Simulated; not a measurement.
# Sr₂N, relaxation

The input file (plane waves):

```yaml
crystal:
  lattice:
    - [1.880841, 3.257708, 0.0]
    - [-1.880841, 3.257708, 0.0]
    - [-1.880841, 1.0859, 6.93714]
  atoms:
    - { symbol: Sr, position: [0.2669, 0.4662, 0.8007] }
    - { symbol: Sr, position: [0.7331, 0.5338, 0.1993] }
    - { symbol: "N", position: [0.0, 0.0, 0.0] }
  symmetry: { tolerance: 0.0003 }
kpoints:
  mp_grid: { grid: [8, 8, 8], shift: [0, 0, 0] }
magnetization:
  spin_polarized: false
scf:
  occupations: { method: fermi_dirac }
  lower_state_search: "off"
hamiltonian:
  pseudopotentials: { kind: paw }
  xc: pbe
basis:
  ecutwfc: 420
  fft_grid_basis: typed
relax:
  max_steps: 60
  cell: { p_target: 0.0 }
  f_tol: 0.03
output:
  forces: true
  stress: true
  eigenvalues: true
  bader: true
  populations: true
  elf: true
  write_potential: true
  volumetric_format: npy
  dos:
    e_range: [-12, 8]
    de: 0.05
    projected: { site_lists: { "N": ["N"], Sr: [Sr] } }
checkpoint:
  read: saved_state
```

The command:

```bash
dft run input.yaml --threads 2 --pin off --max-ram 3584MiB --backend cpu --events-out ev --progress --plain --runs-dir out
```

Origin of the cell: a known structure type with other elements, at an estimated volume, so it need not be a known compound.

The smearing width isn't typed, so it takes its default of 0.1 eV.

The saved state is a converged single point of the same cell.

Steps («new basis» is an SCF on plane waves selected anew at the same cell):

```
step  ΔF (meV/atom)  max force component (eV/Å)  P (GPa)  volume (Å³)  SCF iterations   step was
   1            0.0                       0.048     1.84        85.01               6   accepted
   2           10.9                       0.533    -0.42        93.90               9   rejected
   3            1.4                       0.565    -1.17        89.35              12   rejected
   4           -6.8                       0.014     0.83        87.08              11   accepted
   5           -8.8                       0.001     0.07        89.14               6   accepted
   6           -8.8                       0.000     0.00        89.31               5   accepted
   7          -10.1                       0.000     0.06        89.31               7  new basis
   8          -10.0                       0.002     0.00        89.56               7   accepted
   9          -10.1                       0.002     0.00        89.56               6  new basis
```

Step 1, with forces in eV/Å:

```xyz
3
Lattice="1.881 3.258 0.000 -1.881 3.258 0.000 -1.881 1.086 6.937" Properties=species:S:1:pos:R:3:forces:R:3 pbc="T T T" step=1
Sr   -1.881    3.258    5.555    0.000    0.000   -0.048
Sr    0.000    4.344    1.383    0.000    0.000    0.048
N     0.000    0.000    0.000    0.000    0.000    0.000
```

Step 4, with forces in eV/Å:

```xyz
3
Lattice="1.902 3.294 0.000 -1.902 3.294 0.000 -1.902 1.098 6.949" Properties=species:S:1:pos:R:3:forces:R:3 pbc="T T T" step=4
Sr   -1.902    3.294    5.569    0.000    0.000    0.014
Sr    0.000    4.392    1.380    0.000    0.000   -0.014
N     0.000    0.000    0.000    0.000    0.000    0.000
```

Step 9, with forces in eV/Å:

```xyz
3
Lattice="1.926 3.335 0.000 -1.926 3.335 0.000 -1.926 1.112 6.973" Properties=species:S:1:pos:R:3:forces:R:3 pbc="T T T" step=9
Sr   -1.926    3.335    5.602    0.000    0.000   -0.002
Sr    0.000    4.447    1.371    0.000    0.000    0.002
N     0.000    0.000    0.000    0.000    0.000    0.000
```

| Property | Result |
| --- | --- |
| Free energy lowered by | 10.1 meV/atom |
| Volume change | 5.35 % |
| Final pressure | 0.00 GPa |
| Relaxation steps listed | 9 |
| Formation energy (elements under the same functional, gases as molecules, uncorrected) | -0.539 eV/atom |

Caveats: no moments, though an odd count or open d shells may carry them; the relaxation held the start's symmetry, so the end may be a saddle point.

The run took 20 s on 2 threads of AMD EPYC 9R45 96-Core Processor (Zen 5) (shared host), peak memory 0.46 GiB, from a saved density.
